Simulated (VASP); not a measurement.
A run of VASP 6.6.1 is set up as follows.

Contents of INCAR:

```
ALGO = Normal
EDIFF = 1E-7
EDIFFG = -0.002
ENCUT = 520
IBRION = 2
ISIF = 3
ISMEAR = 0
LASPH = T
LCHARG = F
LREAL = F
LWAVE = F
NELM = 100
NSW = 80
PREC = Accurate
PSTRESS = 750.0
SIGMA = 0.1
```

File KPOINTS:

```
k-points
0
Gamma
  14 14 14
```

File POSCAR:

```
CdO
1.0
    2.8366973700      0.0000000000      0.0000000000
    0.0000000000      2.8366973700      0.0000000000
    0.0000000000      0.0000000000      2.8366973700
Cd O
1 1
Direct
    0.0000000000      0.0000000000      0.0000000000
    0.5000000000      0.5000000000      0.5000000000
```

Potentials or basis: VASP PAW LDA potentials, release 64 (Cd, O).

Launch:

```bash
$ cat potpaw_LDA.64/Cd/POTCAR potpaw_LDA.64/O/POTCAR > POTCAR
$ mpirun -np 1 vasp_std > vasp.out
```

(1) Predict the relaxed cell.

(2) Predict the space group after relaxing (to 0.05 Å).

(3) Estimate the band gap on the k mesh.

(4) Predict the relaxed volume.

Answers

(1) a = 2.634 Å, b = 2.634 Å, c = 2.634 Å, α = 90.00°, β = 90.00°, γ = 90.00°.

(2) Pm-3m (No. 221).

(3) none (metal or under the smearing width).

(4) 9.14 Å³/atom.

Caveat: the cell is relaxed towards a set pressure, so the enthalpy falls and the energy may rise; the volume moved by over 15 % at a fixed basis, so the end points are rough.

Timing: the LDA cell relaxation behind this (2 atoms in its input) took 63 s of wall time on one MPI rank of Intel Xeon 6975P-C (Granite Rapids). The host was shared with other jobs.
